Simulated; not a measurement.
## Trial structures of ZrNb₂N₃: starts and ends

Method: DFT PBE, scalar-relativistic, plane waves, PAW. All cells share a 420 eV cutoff and Γ-centred k meshes spaced about 0.3 Å⁻¹ or finer (0.25 for metals, 2π included). No spin polarisation in the final relaxations.

Each guess was relaxed in cell and atoms at zero pressure, within the symmetry of its start. These are static total energies at zero pressure. Coordination counts N atoms around Nb and Zr (those within 1.25 times the shortest such distance or 1.15 times the sum of covalent radii, 1.27 where that leaves under three).

| guess | made from | start group | V start (Å³/atom) | end group | V end (Å³/atom) | coordination at the end | gap on mesh (eV) | E over the lowest end (meV/atom) |
| --- | --- | --- | --- | --- | --- | --- | --- | --- |
| 1 | a cell proposed by chemical analogy | P-6m2 | 11.8 | P-6m2 | 11.4 | Zr 6, Nb 6 | 0 | 70 |
| 2 | a cell proposed by chemical analogy | P-3m1 | 11.6 | P-3m1 | 11.2 | Zr 6, Nb 6 | 0 | 47 |
| 3 | a cell proposed by chemical analogy | I4/mmm | 11.6 | I4/mmm | 11.3 | Zr 6, Nb 6 | 0 | 47 |
| 4 | a cell proposed by chemical analogy | Immm | 11.6 | Immm | 11.3 | Zr 6, Nb 6 | 0 | 39 |
| 5 | a cell proposed by chemical analogy | P6_3/mmc | 11.9 | ? | ? | ? | ? | ? |
| 6 | a cell proposed by chemical analogy | R-3m | 11.8 | R-3m | 11.2 | Zr 6, Nb 6 | 0 | 0 |

Guess 5 as it starts:

```
Zr Nb N
1.0
     3.10000    0.00000    0.00000
    -1.55000    2.68468    0.00000
     0.00000    0.00000   17.10000
Zr Nb N
2 4 6
Cartesian
  0.0000 0.0000 0.0000
  0.0000 0.0000 8.5500
  0.0000 1.7898 11.4006
  0.0000 1.7898 14.2494
  1.5500 0.8949 2.8506
  1.5500 0.8949 5.6994
  1.5500 0.8949 12.8250
  0.0000 1.7898 1.4244
  1.5500 0.8949 15.6756
  0.0000 1.7898 4.2750
  0.0000 1.7898 7.1256
  1.5500 0.8949 9.9744
```

Question: Predict the end of this guess and its energy over the lowest end.

Answer: It ends in space group P6_3/mmc (No. 194), with a = 3.055 Å, c = 16.694 Å, 11.2 Å³/atom and no gap; its coordination is Zr 6, Nb 6. It lies 2 meV/atom over the lowest end, within the noise of guess 6 and below guess 4. Counting N atoms around Nb and Zr, this end and the lowest (guess 6) both have Zr 6, Nb 6.

```xyz
12
Lattice="3.0555 0.0000 0.0000 -1.5277 2.6461 0.0000 0.0000 0.0000 16.6936" Properties=species:S:1:pos:R:3 pbc="T T T"
Zr    0.0000    0.0000    0.0000
Zr    0.0000    0.0000    8.3468
Nb    0.0000    1.7641   11.0867
Nb    0.0000    1.7641   13.9537
Nb    1.5277    0.8820    2.7399
Nb    1.5277    0.8820    5.6069
N     1.5277    0.8820   12.5202
N     0.0000    1.7641    1.4297
N     1.5277    0.8820   15.2639
N     0.0000    1.7641    4.1734
N     0.0000    1.7641    6.9171
N     1.5277    0.8820    9.7765
```

Formation energies are uncorrected and refer to the elements' standard structures at the same level (N₂ as a molecule).

Question: Is the lowest end bound against the elements?

Answer: Yes: its formation energy is −1.26 eV/atom. A negative formation energy is needed for stability but isn't enough: competing phases decide.

The k mesh leaves some 4 meV/atom of noise in the energy of each metallic cell. Cells relaxed within their symmetry can be saddle points. A lower structure may well exist outside this small set. Some structure types and database cells were kept out of the candidates from the start, so a known form may be missing.

Cost: 12 of the runs behind this (PBE cell relaxation; inputs of 6 to 12 atoms) needed 13 s to 5.3 min of wall time each (median 59 s), on one thread of Arm Neoverse V1. Launch command: `dft run input.yaml --threads 1 --pin off --max-ram 2560MiB --backend cpu --events-out ev --progress --plain --runs-dir out`. The hosts were shared, so the times are rough. The program was a development build.
